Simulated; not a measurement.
## BeZn₃Se₄ polymorphs, one row open

All numbers below come from DFT PBE, scalar-relativistic, plane waves, PAW. All cells share a 420 eV cutoff and Γ-centred k meshes spaced about 0.3 Å⁻¹ or finer (0.25 for metals, 2π included). No spin polarisation.

These are static total energies at zero pressure. Rows are sorted by volume; energies count from the lowest form computed. Coordination counts Se atoms around Be and Zn (those within 1.25 times the shortest such distance or 1.15 times the sum of covalent radii).

| row | form | source | atoms | coordination | V (Å³/atom) | gap on mesh (eV) | ΔE (meV/atom) |
| --- | --- | --- | --- | --- | --- | --- | --- |
| 1 | I-42m | invented | 8 | Be 4, Zn 4 | 21.8 | 1.74 | 0 |
| 2 | Pmn2_1 | invented | 16 | Be 4, Zn 4 | 21.8 | 1.76 | 2 |
| 3 | P-43m | invented | 8 | Be 4, Zn 4 | 21.9 | 1.75 | 7 |
| 4 | P-4m2 | invented | 8 | Be 4, Zn 4 | 21.9 | 1.63 | ? |
| 5 | P-43m | invented | 8 | Be 4, Zn 4 | 24.8 | 1.37 | 108 |

The cell of row 4:

```
Be Zn Se
1.0
     3.94058    0.00000    0.00000
     0.00000    3.94058    0.00000
     0.00000    0.00000   11.28536
Be Zn Se
1 3 4
Direct
  0.00000 0.00000 0.00000
  0.50000 0.50000 0.76192
  0.50000 0.50000 0.23808
  0.00000 0.00000 0.50000
  0.50000 0.00000 0.89395
  0.00000 0.50000 0.10605
  0.50000 0.00000 0.36901
  0.00000 0.50000 0.63099
```

Problem. How far above the lowest form does the open row lie?

Solution. 13 meV/atom, which puts it above row 3 and below row 5. Counting Se atoms around Be and Zn, row 4 and the lowest form (row 1) both have Be 4, Zn 4.

An observed structure of this formula, if there is one, may be missing.

Kohn–Sham gaps at this level usually fall short of measured ones. Cells relaxed within their symmetry can be saddle points. Some structure types and database cells were kept out of the candidates from the start, so a known form may be missing.

Cost: 10 of the runs behind this (PBE cell relaxation; inputs of 8 to 16 atoms) took 16 s to 10 min of wall time each (median 70 s), on one thread of Intel Xeon at 2.7 GHz. Launch command: `dft run input.yaml --threads 1 --pin off --max-ram 2560MiB --backend cpu --events-out ev --progress --plain --runs-dir out`. The hosts were shared with other jobs. The program was a development build.
